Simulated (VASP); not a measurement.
Runs of VASP 6.6.1 on MoS2. The cell holds a slab with vacuum, 3 atoms: a = 3.160 Å, b = 3.160 Å, c = 20.000 Å, α = 90.00°, β = 90.00°, γ = 120.00°. 

| task | level | potentials or basis | spin | cell | k mesh | cutoff (eV) | grid for exact exchange (PRECFOCK) | screening parameter | gap on the mesh (eV) | largest force (eV/Å) |
| --- | --- | --- | --- | --- | --- | --- | --- | --- | --- | --- |
| relaxation of the atoms | r2SCAN | VASP PAW PBE potentials, release 64 (Mo_sv, S) | off | atoms relaxed | 12 × 12 × 1 | 520 | - | - | (a) | 0.01 |
| relaxation of the atoms | PBE | VASP PAW PBE potentials, release 64 (Mo_sv, S) | off | atoms relaxed | 12 × 12 × 1 | 520 | - | - | 1.77 | 0.01 |
| relaxation of the atoms | LDA | VASP PAW LDA potentials, release 64 (Mo_sv, S) | off | atoms relaxed | 12 × 12 × 1 | 520 | - | - | 1.65 | - |
| single point | HSE06 | VASP PAW PBE potentials, release 64 (Mo_sv, S) | off | as given | 6 × 6 × 1 | 520 | Fast | 0.2 1/A | (b) | 0.54 |
| single point | PBE | VASP PAW PBE potentials, release 64 (Mo_sv, S) | SOC, no magnetisation | as given | 12 × 12 × 1 | 520 | - | - | - | 0.01 |

Alike in all rows: smearing fermi-dirac 0.05 eV.

Problem. Fill in the values left out.

Solution. (a) 1.86; (b) 2.26.

Caveats: the PAW data sets were made with another functional, which shifts forces and pressure a little (some runs).

A k mesh can miss the band edges, and rows without SOC leave out spin-orbit coupling on Mo.

Wall times with 3 atoms in the input: LDA relaxation, 44 s on 4 MPI ranks; PBE relaxation, 89 s on one MPI rank; r2SCAN relaxation, 3.9 min on 4 MPI ranks; PBE single point with spin-orbit coupling, 9.9 min on one MPI rank; HSE06 single point, 14 min on one MPI rank. They ran on Intel Xeon Platinum 8259CL (Skylake/Cascade Lake) or Intel Xeon Platinum 8488C (Sapphire Rapids). The times give a sense of scale, and aren't a controlled comparison. The hosts were shared with other jobs.
